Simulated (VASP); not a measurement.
# Settings for Rb: partial densities around the Fermi level

Rb, Im-3m (no. 229), 1 atom in the cell. PBEsol, partial densities in energy windows; PAW potentials Rb_sv (PBE set). VASP 6.6.1.

Wanted: states in the windows, as if all were filled within 5 %; shares of the elements in the window within 0.02.

POSCAR:
```
Rb
1.0
   -2.8025000000      2.8025000000      2.8025000000
    2.8025000000     -2.8025000000      2.8025000000
    2.8025000000      2.8025000000     -2.8025000000
Rb
1
Direct
    0.0000000000      0.0000000000      0.0000000000
```

The series start from k mesh: 7 × 7 × 7; Cutoff ENCUT (eV): 500; Smearing SIGMA (eV): 0.05; PREC: Accurate. Each series keeps the choices made before it, and each single choice may use up half of a tolerance. Times cover all steps of a run.

## k mesh

| k mesh | States in the windows, as if all were filled, largest deviation against the largest value | Shares of the elements in the window, largest deviation | Time (s) |
|---|---|---|---|
| 4 × 4 × 4 | 46 % | 0.000 | 7.8 |
| 5 × 5 × 5 | 29 % | 0.000 | 7.8 |
| 7 × 7 × 7 | 5.7 % | 0.000 | 8.7 |
| 9 × 9 × 9 | 14 % | 0.000 | 11 |
| 12 × 12 × 12 | 5.7 % | 0.000 | 16 |
| 15 × 15 × 15 | 1.3 % | 0.000 | 25 |
| 18 × 18 × 18 (reference) | 0 % | 0.000 | 33 |

Chosen: 15 × 15 × 15, the loosest value from which every tighter one stays within half of the tolerance.

## Cutoff ENCUT (eV)

| Cutoff ENCUT (eV) | States in the windows, as if all were filled, largest deviation against the largest value | Shares of the elements in the window, largest deviation |
|---|---|---|
| 250 | 0 % | 0.000 |
| 300 | 0 % | 0.000 |
| 350 | 0 % | 0.000 |
| 400 | 0 % | 0.000 |
| 500 | 0 % | 0.000 |
| 600 | 0 % | 0.000 |
| 750 (reference) | 0 % | 0.000 |

Chosen: 250.

## Smearing SIGMA (eV)

| Smearing SIGMA (eV) | States in the windows, as if all were filled, largest deviation against the largest value | Shares of the elements in the window, largest deviation | Time (s) |
|---|---|---|---|
| 0.3 | 5.2 % | 0.000 | 16 |
| 0.2 | 5.2 % | 0.000 | 14 |
| 0.1 | 2.6 % | 0.000 | 15 |
| 0.05 | 1.3 % | 0.000 | 14 |
| 0.02 (reference) | 0 % | 0.000 | 14 |

Chosen: 0.05.

These runs use the 15 × 15 × 15 mesh, and narrower widths need denser meshes.

## PREC

| PREC | States in the windows, as if all were filled, largest deviation against the largest value | Shares of the elements in the window, largest deviation | Time (s) |
|---|---|---|---|
| Accurate | 0 % | 0.000 | 14 |
| Normal | 0 % | 0.000 | 9.3 |
| Single | 0 % | 0.000 | 13 |

Chosen: Normal, the fastest of those that stay within half of the tolerance.

## All choices together

| Input | States in the windows, as if all were filled, largest deviation against the largest value | Shares of the elements in the window, largest deviation | Time (s) |
|---|---|---|---|
| program defaults, k points 0.5 per Å apart (naive) | 48 % | 0.000 | 3.3 |
| chosen settings | 1.3 % | 0.000 | 9.3 |
| reference settings throughout | 0 % | 0.000 | 88 |

The tolerance is met.

Values of the reference run: States in the windows, as if all were filled: 0.4287, 0.6776, 1.064, 0.3203 electrons a cell; Shares of the elements in the window: 1, 1, 1, 1.

## The input

INCAR.step1:
```
SYSTEM = Rb
PREC = Normal
ENCUT = 250
EDIFF = 1E-6
ISMEAR = 0
SIGMA = 0.05
LASPH = .TRUE.
LREAL = .FALSE.
ALGO = Normal
NELM = 120
LWAVE = .TRUE.
LCHARG = .FALSE.
NBANDS = 14
KPAR = 2
GGA = PS
```

INCAR.step2, as INCAR.step1 but for:
```
- LWAVE = .TRUE.
- KPAR = 2
+ ISTART = 1
+ LWAVE = .FALSE.
+ LPARD = .TRUE.
+ NBMOD = -3
+ EINT = -0.25 0.25
```

INCAR.step3, as INCAR.step2 but for:
```
- EINT = -0.25 0.25
+ EINT = -1 0
```

INCAR.step4 to INCAR.step5 change the same tag again: EINT = 0 1, -2 -1.

KPOINTS:
```
Automatic mesh
0
Gamma
  15 15 15
  0 0 0
```

Commands (each step's output is kept before the next begins):
```
cat potpaw_PBE.64/Rb_sv/POTCAR > POTCAR
cp INCAR.step1 INCAR
mpirun -np 2 vasp_std > vasp.out
cp INCAR.step2 INCAR
mpirun -np 1 vasp_std > vasp.out
cp INCAR.step3 INCAR
mpirun -np 1 vasp_std > vasp.out
cp INCAR.step4 INCAR
mpirun -np 1 vasp_std > vasp.out
cp INCAR.step5 INCAR
mpirun -np 1 vasp_std > vasp.out
```

The chosen input took VASP 6.6.1 9.3 s on 2 cores (Intel Xeon 6975P-C (Granite Rapids)), a shared host.

## An input that fails: no bands or window named, so no partial file is written

It stopped.

Changes against the starting input:
```
(step 2)
- NBMOD = -3
- EINT = -0.25 0.25
```
